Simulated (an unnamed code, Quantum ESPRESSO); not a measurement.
# Cl-SiC-Cl chair, 1 layer in a field-effect set-up, part 2 of 7

How rigid are the bands of Cl-SiC-Cl chair, 1 layer under field-effect doping?

Quantum ESPRESSO 7.5; plane-wave DFT, PBE, GBRV ultrasoft pseudopotentials; geometry by the unnamed code with PAW datasets.

So far: Set-up; Geometry from the unnamed code.

## 3. Self-consistent run: neutral sheet, no gate

The neutral sheet is the reference for densities and bands.

Level of this step: plane-wave DFT, PBE, GBRV ultrasoft pseudopotentials (Quantum ESPRESSO 7.5).

File g0.in:

```
&control
  prefix = 'g0'
  outdir = './out'
  pseudo_dir = './pseudo'
  calculation = 'scf'
  tprnfor = .true.
  tefield = .true.
  dipfield = .true.
/
&system
  ibrav = 0
  nat = 4
  ntyp = 3
  ecutwfc = 40
  ecutrho = 200
  occupations = 'smearing'
  smearing = 'fd'
  degauss = 0.004
  edir = 3
  emaxpos = 0.206593
  eopreg = 0.01
  eamp = 0.0
  nbnd = 17
/
&electrons
  conv_thr = 1e-07
  mixing_beta = 0.4
  electron_maxstep = 120
  mixing_mode = 'local-TF'
/
ATOMIC_SPECIES
  Cl  35.4500  cl_pbe_v1.4.uspp.F.UPF
  C   12.0110  c_pbe_v1.2.uspp.F.UPF
  Si  28.0850  si_pbe_v1.uspp.F.UPF
CELL_PARAMETERS angstrom
  3.27585112928460 -0.00000000000000 -0.00000000000000
  -1.63792556464230 2.83697029697641 0.00000000000000
  -0.00000000000000 0.00000000000000 26.53333333330000
ATOMIC_POSITIONS crystal
  Cl  0.666666666667 0.333333333333 0.415211148167
  C   0.666666666667 0.333333333333 0.484395111038
  Si  0.333333333333 0.666666666667 0.505040320801
  Cl  0.333333333333 0.666666666667 0.582162465293
K_POINTS automatic
  12 12 1 0 0 0
```

On the command line:

```console
$ OMP_NUM_THREADS=1 mpirun -n 4 pw.x -nk 4 -in g0.in > g0.out
```

What it wrote:

```text
Program PWSCF v.7.5 starts
[citation notice left out]

     Parallel version (MPI & OpenMP), running on       4 processor cores
     Number of MPI processes:                 4
     Threads/MPI process:                     1

     MPI processes distributed on     1 nodes
[...]
Current dimensions of program PWSCF are:
     Max number of different atomic species (ntypx) = 10
     Max number of k-points (npk) =  40000
     Max angular momentum in pseudopotentials (lmaxx) =  4
     Presently no symmetry can be used with electric field

     K-points division:     npool     =       4
     Subspace diagonalization in iterative solution of the eigenvalue problem:
     a serial algorithm will be used

     G-vector sticks info
     --------------------
     sticks:   dense  smooth     PW     G-vecs:    dense   smooth      PW
     Sum         517     421    151                79365    56961   11127

     Using Slab Decomposition

     bravais-lattice index     =            0
     lattice parameter (alat)  =       6.1905  a.u.
     unit-cell volume          =    1664.0538 (a.u.)^3
     number of atoms/cell      =            4
     number of atomic types    =            3
     number of electrons       =        22.00
     number of Kohn-Sham states=           17
     kinetic-energy cutoff     =      40.0000  Ry
     charge density cutoff     =     200.0000  Ry
     scf convergence threshold =      1.0E-07
     mixing beta               =       0.4000
     number of iterations used =            8  local-TF  mixing
     Exchange-correlation= SLA  PW   PBE  PBE
                           (   1   4   3   4   0   0   0)

     celldm(1)=   6.190461  celldm(2)=   0.000000  celldm(3)=   0.000000
     celldm(4)=   0.000000  celldm(5)=   0.000000  celldm(6)=   0.000000

     crystal axes: (cart. coord. in units of alat)
               a(1) = (   1.000000  -0.000000  -0.000000 )
               a(2) = (  -0.500000   0.866025   0.000000 )
               a(3) = (  -0.000000   0.000000   8.099676 )

     reciprocal axes: (cart. coord. in units 2 pi/alat)
               b(1) = (  1.000000  0.577350  0.000000 )
               b(2) = (  0.000000  1.154701  0.000000 )
               b(3) = (  0.000000  0.000000  0.123462 )

     PseudoPot. # 1 for Cl read from file:
     ./pseudo/cl_pbe_v1.4.uspp.F.UPF
     Pseudo is Ultrasoft + core correction, Zval =  7.0
     Generated by new atomic code, or converted to UPF format
     Using radial grid of  909 points,  6 beta functions with:
                l(1) =   0
                l(2) =   0
                l(3) =   1
                l(4) =   1
                l(5) =   2
                l(6) =   2
     Q(r) pseudized with  8 coefficients,  rinner =    1.300   1.300   1.300
                                                       1.300   1.300

     PseudoPot. # 2 for C  read from file:
     ./pseudo/c_pbe_v1.2.uspp.F.UPF
     Pseudo is Ultrasoft + core correction, Zval =  4.0
     Generated by new atomic code, or converted to UPF format
     Using radial grid of  721 points,  4 beta functions with:
                l(1) =   0
                l(2) =   0
                l(3) =   1
                l(4) =   1
     Q(r) pseudized with  8 coefficients,  rinner =    1.100   1.100   1.100

     PseudoPot. # 3 for Si read from file:
     ./pseudo/si_pbe_v1.uspp.F.UPF
     Pseudo is Ultrasoft + core correction, Zval =  4.0
     Generated by new atomic code, or converted to UPF format
     Using radial grid of  899 points,  6 beta functions with:
                l(1) =   0
                l(2) =   0
                l(3) =   1
                l(4) =   1
                l(5) =   2
                l(6) =   2
     Q(r) pseudized with  8 coefficients,  rinner =    0.900   0.900   0.900
                                                       0.900   0.900

     atomic species   valence    mass     pseudopotential
     Cl                7.00    35.45000     Cl( 1.00)
     C                 4.00    12.01100     C ( 1.00)
     Si                4.00    28.08500     Si( 1.00)

     No symmetry found

   Cartesian axes

     site n.     atom                  positions (alat units)
         1        Cl     tau(   1) = (   0.5000000   0.2886751   3.3630758  )
         2        C      tau(   2) = (   0.5000000   0.2886751   3.9234435  )
         3        Si     tau(   3) = (  -0.0000000   0.5773503   4.0906631  )
         4        Cl     tau(   4) = (  -0.0000000   0.5773503   4.7153274  )

     number of k points=    74  Fermi-Dirac smearing, width (Ry)=  0.0040
                       cart. coord. in units 2pi/alat
        k(    1) = (   0.0000000   0.0000000   0.0000000), wk =   0.0138889
        k(    2) = (   0.0000000   0.0962250   0.0000000), wk =   0.0277778
        k(    3) = (   0.0000000   0.1924501   0.0000000), wk =   0.0277778
        k(    4) = (   0.0000000   0.2886751   0.0000000), wk =   0.0277778
        k(    5) = (   0.0000000   0.3849002   0.0000000), wk =   0.0277778
        k(    6) = (   0.0000000   0.4811252   0.0000000), wk =   0.0277778
        k(    7) = (   0.0000000  -0.5773503   0.0000000), wk =   0.0138889
        k(    8) = (   0.0833333   0.0481125   0.0000000), wk =   0.0277778
        k(    9) = (   0.0833333   0.1443376   0.0000000), wk =   0.0277778
        k(   10) = (   0.0833333   0.2405626   0.0000000), wk =   0.0277778
[...]
k(   74) = (  -0.5000000  -0.8660254   0.0000000), wk =   0.0138889

     Dense  grid:    79365 G-vectors     FFT dimensions: (  27,  27, 225)

     Smooth grid:    56961 G-vectors     FFT dimensions: (  25,  25, 216)

     Initial potential from superposition of free atoms

     starting charge      21.9993, renormalised to      22.0000

     negative rho (up, down):  3.097E-02 0.000E+00

     Adding external electric field

     Computed dipole along edir(3) :
        Dipole                0.0002 Ry au,          0.0006 Debye
        Dipole field          0.0000 Ry au,

        Potential amp.       -0.0002 Ry
        Total length         49.6393 bohr

     Starting wfcs are   16 randomized atomic wfcs +    1 random wfcs

     Self-consistent Calculation

     iteration #  1     ecut=    40.00 Ry     beta= 0.40
     Davidson diagonalization with overlap
     ethr =  1.00E-02,  avg # of iterations =  5.7

[...]
total energy              =     -87.74789632 Ry
     estimated scf accuracy    <       0.00049035 Ry

     iteration #  9     ecut=    40.00 Ry     beta= 0.40
[...]
negative rho (up, down):  2.968E-02 0.000E+00

[...]
Dipole               -0.1169 Ry au,         -0.2972 Debye
[...]
total energy              =     -87.74786072 Ry
     estimated scf accuracy    <       0.00036861 Ry

     iteration # 10     ecut=    40.00 Ry     beta= 0.40
[...]
negative rho (up, down):  3.067E-02 0.000E+00

[...]
Dipole               -0.0609 Ry au,         -0.1549 Debye
[...]
total energy              =     -87.74779060 Ry
     estimated scf accuracy    <       0.00028417 Ry

     iteration # 11     ecut=    40.00 Ry     beta= 0.40
[...]
negative rho (up, down):  3.048E-02 0.000E+00

[...]
Dipole               -0.0553 Ry au,         -0.1406 Debye
[...]
total energy              =     -87.74775007 Ry
     estimated scf accuracy    <       0.00018655 Ry

     iteration # 12     ecut=    40.00 Ry     beta= 0.40
[...]
negative rho (up, down):  3.113E-02 0.000E+00

[...]
Dipole               -0.0245 Ry au,         -0.0622 Debye
[...]
total energy              =     -87.74775621 Ry
     estimated scf accuracy    <       0.00008023 Ry

     iteration # 13     ecut=    40.00 Ry     beta= 0.40
[...]
c_bands:  1 eigenvalues not converged
     c_bands:  1 eigenvalues not converged
[...]
negative rho (up, down):  3.100E-02 0.000E+00

[...]
Dipole               -0.0241 Ry au,         -0.0612 Debye
[...]
total energy              =     -87.74776315 Ry
     estimated scf accuracy    <       0.00001213 Ry

     iteration # 14     ecut=    40.00 Ry     beta= 0.40
[...]
negative rho (up, down):  3.046E-02 0.000E+00

[...]
Dipole               -0.0182 Ry au,         -0.0463 Debye
[...]
total energy              =     -87.74776696 Ry
     estimated scf accuracy    <       0.00000774 Ry

     iteration # 15     ecut=    40.00 Ry     beta= 0.40
[...]
negative rho (up, down):  3.044E-02 0.000E+00

[...]
Dipole               -0.0179 Ry au,         -0.0454 Debye
[...]
total energy              =     -87.74776782 Ry
     estimated scf accuracy    <       0.00000450 Ry

     iteration # 16     ecut=    40.00 Ry     beta= 0.40
[...]
negative rho (up, down):  3.034E-02 0.000E+00

[...]
Dipole               -0.0174 Ry au,         -0.0443 Debye
[...]
total energy              =     -87.74776727 Ry
     estimated scf accuracy    <       0.00000184 Ry

     iteration # 17     ecut=    40.00 Ry     beta= 0.40
[...]
negative rho (up, down):  3.035E-02 0.000E+00

[...]
Dipole               -0.0173 Ry au,         -0.0439 Debye
[...]
total energy              =     -87.74776746 Ry
     estimated scf accuracy    <       0.00000050 Ry

     iteration # 18     ecut=    40.00 Ry     beta= 0.40
[...]
negative rho (up, down):  3.029E-02 0.000E+00

[...]
Dipole               -0.0174 Ry au,         -0.0442 Debye
[...]
total energy              =     -87.74776742 Ry
     estimated scf accuracy    <       0.00000052 Ry

     iteration # 19     ecut=    40.00 Ry     beta= 0.40
[...]
negative rho (up, down):  3.031E-02 0.000E+00

[...]
Dipole               -0.0171 Ry au,         -0.0435 Debye
[...]
End of self-consistent calculation

          k = 0.0000 0.0000 0.0000 (  7085 PWs)   bands (ev):

   -19.5468 -18.6189 -15.0659  -9.5278  -6.8537  -5.4226  -5.4226  -3.8345
    -3.8345  -2.5639  -2.5639  -0.3164   0.5460   2.4148   2.8265   2.9363
     3.0580

          k = 0.0000 0.0962 0.0000 (  7125 PWs)   bands (ev):

   -19.4877 -18.5731 -14.9928  -9.4884  -6.8581  -5.8758  -5.5324  -4.0989
    -3.8859  -2.8748  -2.6257  -0.0838   0.8106   2.4868   2.8304   3.0060
     3.0544

          k = 0.0000 0.1925 0.0000 (  7077 PWs)   bands (ev):

   -19.3196 -18.4441 -14.7782  -9.4006  -6.9812  -6.7833  -5.8083  -4.7321
    -4.0245  -3.6065  -2.7845   0.2299   1.1874   2.6507   2.9738   3.3429
     3.4030

          k = 0.0000 0.2887 0.0000 (  7089 PWs)   bands (ev):

   -19.0730 -18.2584 -14.4368  -9.4277  -7.8893  -6.9647  -6.1405  -5.4284
    -4.4509  -4.2079  -2.9837   0.3501   1.0604   2.8266   3.6925   3.9639
     4.0360

          k = 0.0000 0.3849 0.0000 (  7127 PWs)   bands (ev):

   -18.8022 -18.0600 -14.0000  -9.9641  -8.2791  -7.1996  -6.4346  -5.9577
    -5.1702  -4.3831  -3.1673   0.1349   1.0817   2.6682   4.1862   4.7482
     4.8479

          k = 0.0000 0.4811 0.0000 (  7120 PWs)   bands (ev):

   -18.5848 -17.9057 -13.5461 -10.7299  -8.2680  -7.4511  -6.6312  -6.2754
    -5.6109  -4.5063  -3.2938  -0.1041   1.1466   2.4468   4.2865   5.4200
     5.5861

[...]
the Fermi energy is    -1.3960 ev

!    total energy              =     -87.74776748 Ry
     estimated scf accuracy    <       0.00000004 Ry
     smearing contrib. (-TS)   =      -0.00000000 Ry
     internal energy E=F+TS    =     -87.74776748 Ry

     The total energy is F=E-TS. E is the sum of the following terms:
     one-electron contribution =    -885.31733501 Ry
     hartree contribution      =     447.01763029 Ry
     xc contribution           =     -26.80742676 Ry
     ewald contribution        =     377.35936178 Ry
     electric field correction =       0.00000221 Ry

     convergence has been achieved in  19 iterations

     negative rho (up, down):  3.031E-02 0.000E+00

     Forces acting on atoms (cartesian axes, Ry/au):

     atom    1 type  1   force =     0.00000000    0.00000008    0.00018497
     atom    2 type  2   force =    -0.00000001   -0.00000024   -0.00040310
     atom    3 type  3   force =    -0.00000000    0.00000005    0.00022950
     atom    4 type  1   force =     0.00000001    0.00000010   -0.00001137

     Total force =     0.000500     Total SCF correction =     0.000581
     SCF correction compared to forces is large: reduce conv_thr to get better values

[...]
=------------------------------------------------------------------------------=
   JOB DONE.
=------------------------------------------------------------------------------=
[key lines of the parts left out:]
Dipole field         -0.0001 Ry au,
```

This step gave:

| Item | Value |
| --- | --- |
| free energy | -1193.8692 eV |
| Fermi energy | -1.396 eV |
| dipole along the normal | -0.009056 e·Å |
| valence top, on the run's zero | -2.564 eV |
| conduction bottom, on the run's zero | -0.3164 eV |
| gap by band count | 2.248 eV |

The run needed 19 iterations to bring the estimated error under 1e-07 Ry.

## 4. Density by pp.x

The density shows how far the electrons spill into the vacuum.

File g0.rho.in:

```
&inputpp
  prefix = 'g0'
  outdir = './out'
  filplot = 'g0.rho.dat'
  plot_num = 0
/
```

On the command line:

```console
$ OMP_NUM_THREADS=1 mpirun -n 4 pp.x -in g0.rho.in > g0.rho.out
```

What it wrote:

```text
[banner, memory and clock lines left out]
Program POST-PROC v.7.5 starts

          URL

     ./out/g0.save/

     IMPORTANT: XC functional enforced from input :
     Exchange-correlation= PBE
                           (   1   4   3   4   0   0   0)
     Any further DFT definition will be discarded
     Please, verify this is what you really want

     negative rho (up, down):  3.031E-02 0.000E+00

     Adding external electric field

     Computed dipole along edir(3) :
        Dipole               -0.0171 Ry au,         -0.0435 Debye
        Dipole field         -0.0001 Ry au,

        Potential amp.        0.0128 Ry
        Total length         49.6393 bohr

     Calling punch_plot, plot_num =   0
     Writing data to file  g0.rho.dat
     Message from routine chdens:
     namelist plot not found or invalid, exiting
```

Read from the output:

```
electrons by integration : 22.00 e
```

The valence density, planar mean oscillates, so the rows of the table below give means over windows of 1 Å about each position, cut where the curve ends. Its maxima inside the range that stand out by 2 % of the span (Å: e/Å³): 10.8: 0.526, 13.0: 0.563, 15.6: 0.504. Its minima: 12.0: 0.218, 14.2: 0.178.

Mean over planes. Table of valence density, planar mean by z; means over each step:

z (Å), valence density, planar mean (e/Å³) and a bar:
```
        7      0.000 
        8      0.000 
        9      0.004 
       10      0.128 ########
       11      0.487 ##############################
       12      0.281 #################
       13      0.488 ##############################
       14      0.217 #############
       15      0.409 #########################
       16      0.331 ####################
       17      0.022 #
       18      0.001 
       19      0.000
```

Valence density in the ca plane at fractional y = 0.333, with atoms of Cl and C within 0.2 Å of it. It is the smooth field of the valence electrons, not physical close to the nuclei.

Ten even steps from '0' (-0.2 e/Å³) to '9' (1.6 e/Å³), each cell a mean:
```
11111111111111111136753345432112211111111111
11111111111111111269996579732111111111111111
11111111111111111376088787842111111111111111
11111111111111111279697689842111111111111111
11111111111111111248974357532111111111111111
11111111111111111123432233322122221111111111
11111111111111111111111122222223432111111111
11111111111111111111111112222223432111111111
11111111111111111112221123322123322111111111
```
Columns run along c (16.0 Å, from fractional 0.15 to 0.75 of the cell), rows up along a (3.3 Å). Atoms in or near the plane, at fractional coordinates: Cl at (0.42, 0.67), C at (0.48, 0.67).

## 5. Electrostatic potential

The neutral sheet's potential is written as the reference.

File g0.pot.in:

```
&inputpp
  prefix = 'g0'
  outdir = './out'
  filplot = 'g0.pot.dat'
  plot_num = 11
/
```

On the command line:

```console
$ OMP_NUM_THREADS=1 mpirun -n 4 pp.x -in g0.pot.in > g0.pot.out
```

(Part 2 of 7 ends here.)

[Logs are printed without paths, hosts, clocks, repeated set-up lines and the standing remarks that a program may print on its own settings, such as how far it seeks lower states.]

[Hosts, paths, dates, database ids (printed as entryN), source tags and the programs' standing remarks are cut or masked in the printed files.]

[Maps of the electrostatic potential energy from the unnamed code leave out the sawtooth potential of an applied field or a dipole correction, so their vacuum need not be flat; planar profiles and work functions include it.]
